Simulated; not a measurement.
A free-standing Janus 2H monolayer of SnClI at its r2SCAN geometry, run in a PAW code at 3 levels of theory. The cell comes from a prototype generator: it can be a known phase or a hypothetical one. Spin polarisation is off.

The LDA input:
```yaml
crystal:
  lattice:
    - [4.2259557862, 0.0, 0.0]
    - [-2.1129778931, 3.6597850661, 0.0]
    - [0.0, 0.0, 30.4592092024]
  atoms:
    - { symbol: Sn, position: [0.3333333333, 0.6666666667, 0.3006927239] }
    - { symbol: Cl, position: [0.6666666667, 0.3333333333, 0.3533731775] }
    - { symbol: I, position: [0.6666666667, 0.3333333333, 0.2323655164] }
  periodic: [true, true, false]
kpoints:
  mp_grid: { grid: [12, 12, 1] }
  band_path:
    path:
      - [0.0, 0.0, 0.0]
      - [0.5, 0.0, 0.0]
      - [0.3333333333, 0.3333333333, 0.0]
      - [0.151042, 0.15625, 0.0]
      - [0.0, 0.5, 0.0]
    npoints: 1
hamiltonian:
  xc: lda
scf:
  occupations: { method: fixed }
  n_extra_bands: 4
output:
  forces: true
  stress: true
  eigenvalues: true
```

Main results, then, where recorded, the levels near the gap in eV from the Fermi energy (columns number the bands from 0), one row a point of the path (Γ, M, K, (0.151, 0.156, 0), M):
```
Crystal: 3 atoms, lattice volume = 471.085 Å³
Symmetry: 6 space group operations
Space group: P3m1 (ITA 156)
```
```
Basis set: ecut = 420 eV, 9155 PW (Γ)
k-points: 19 of 144 (time reversal used)
SCF converged after 9 iterations
Free energy (F): -14281.065272 eV
Fermi energy:    -6.856878 eV
--- Forces (eV/Å), atoms counted from 1 ---
  atom   1  Sn      0.00000      0.00000      0.00057
  atom   2  Cl      0.00000      0.00000    -0.32775
  atom   3  I       0.00000      0.00000      0.32755
--- 2D stress c σ (N/m, compression-positive) ---
       -1.498151       0.000000       0.000000
        0.000000      -1.498151       0.000000
        0.000000       0.000000       0.000000
  P = ½ c Tr σ = -1.4982 N/m
```
```tsv
band_16	band_17	band_18	band_19	band_20	band_21
-0.593	-0.189	-0.189	2.868	3.671	3.671
-0.986	-0.817	-0.506	2.424	3.712	3.994
-1.859	-0.772	-0.195	2.462	4.251	4.331
-1.090	-0.801	0.004	2.935	3.598	4.015
-0.986	-0.817	-0.506	2.424	3.712	3.994
```

LDA gives an indirect gap of 2.42 eV, from k = (0.151, 0.156, 0) to M; the least direct gap is 2.66 eV at K. The lowest empty level at K lies only 39 meV higher, so the place of the conduction bottom isn't settled.

Problem. In the first input these blocks are replaced (the band path and keys that only write files left aside):
```yaml
hamiltonian:
  xc: r2scan
```
What comes out?

Solution.
```
Basis set: ecut = 500 eV, 11997 PW (Γ)
k-points: 19 of 144 (time reversal used)
SCF converged after 8 iterations
Free energy (F): -14652.200423 eV
Fermi energy:    -6.844628 eV
--- Forces (eV/Å), atoms counted from 1 ---
  atom   1  Sn      0.00000      0.00000      0.00240
  atom   2  Cl      0.00000      0.00000    -0.00001
  atom   3  I       0.00000      0.00000    -0.00232
--- 2D stress c σ (N/m, compression-positive) ---
       -0.003541       0.000000       0.000000
        0.000000      -0.003541       0.000000
        0.000000       0.000000       0.000000
  P = ½ c Tr σ = -0.0035 N/m
```
```tsv
band_16	band_17	band_18	band_19	band_20	band_21
-0.552	-0.332	-0.332	3.417	3.996	3.996
-1.138	-0.974	-0.516	2.737	4.125	4.326
-2.023	-0.951	-0.182	2.724	4.686	4.723
-1.258	-0.942	0.004	3.256	3.954	4.459
-1.138	-0.974	-0.516	2.737	4.125	4.326
```
The r2SCAN gap is indirect, 2.72 eV (k = (0.151, 0.156, 0) to K), below the direct gap of 2.91 eV at K. The lowest empty level at M lies only 13 meV higher, so the place of the conduction bottom isn't settled. The mean stress is close to zero (0.00 N/m).

r2SCAN0. Against the first input these blocks differ (the band path and keys that only write files left aside):
```yaml
kpoints:
  mp_grid: { grid: [6, 6, 1] }
hamiltonian:
  xc: r2scan0
```

```
Basis set: ecut = 500 eV, 11997 PW (Γ)
k-points: 7 of 36 (time reversal used)
Exchange kernel: α = 0.2500, full range, Wigner–Seitz truncation, v(0) = 22572.6427 eV·Å³, q-mesh 6×6×1
hybrid outer 1: dexx = +6.158e-3 eV, tail = 3.23e-5 eV
hybrid outer 2: dexx = +4.661e-7 eV, tail = 1.39e-8 eV, Δε = 3.56e-3 eV, ΔF = 5.31e-3 eV/Å
hybrid SCF converged: 2 outer / 14 inner (+4 warm-up)
Free energy (F): -14651.901824 eV
Fermi energy:    -7.704943 eV
--- Forces (eV/Å), atoms counted from 1 ---
  atom   1  Sn      0.00000      0.00000    -0.00396
  atom   2  Cl      0.00000      0.00000    -0.08222
  atom   3  I       0.00000      0.00000      0.08593
--- 2D stress c σ (N/m, compression-positive) ---
       -0.126536       0.000000       0.000000
        0.000000      -0.126536       0.000000
        0.000000       0.000000       0.000000
  P = ½ c Tr σ = -0.1265 N/m
```
```tsv
band_16	band_17	band_18	band_19	band_20	band_21
-0.578	-0.388	-0.388	4.727	5.416	5.416
-1.357	-1.103	-0.578	4.019	5.500	5.768
-2.288	-1.135	-0.212	4.017	6.138	6.176
-1.472	-1.065	0.006	4.583	5.353	5.881
-1.357	-1.103	-0.578	4.019	5.500	5.768
```

r2SCAN0 gives an indirect gap of 4.01 eV, from k = (0.151, 0.156, 0) to K; the least direct gap is 4.23 eV at K. The lowest empty level at M lies only 2 meV higher, so the place of the conduction bottom isn't settled. The mean stress, -0.1 N/m, is small, and the program warns that its thresholds are loose for a hybrid's stress.

Small level splittings and stresses of the hybrids carry the error of their coarser meshes.

Totals of different functionals can't be compared.

Spin-orbit coupling is left out, which matters wherever the heavy atoms make up the band edges.

Run times: 6 timed runs behind this (inputs of 3 atoms) needed 7.1 s to 6.2 min of wall time each (median 27 s), on 4 threads of Arm Neoverse V2. Among them: LDA single point, 7.1 s; r2SCAN single point, 17 s; r2SCAN relaxation, 38 s; r2SCAN0 single point, 6.2 min. Launch command: `dft run input.yaml --threads 4 --pin off --max-ram 5529MiB --backend cpu --events-out ev --progress --plain --runs-dir out`. The times give a sense of scale, and aren't a controlled comparison. The hosts were shared, and the program was a development build.
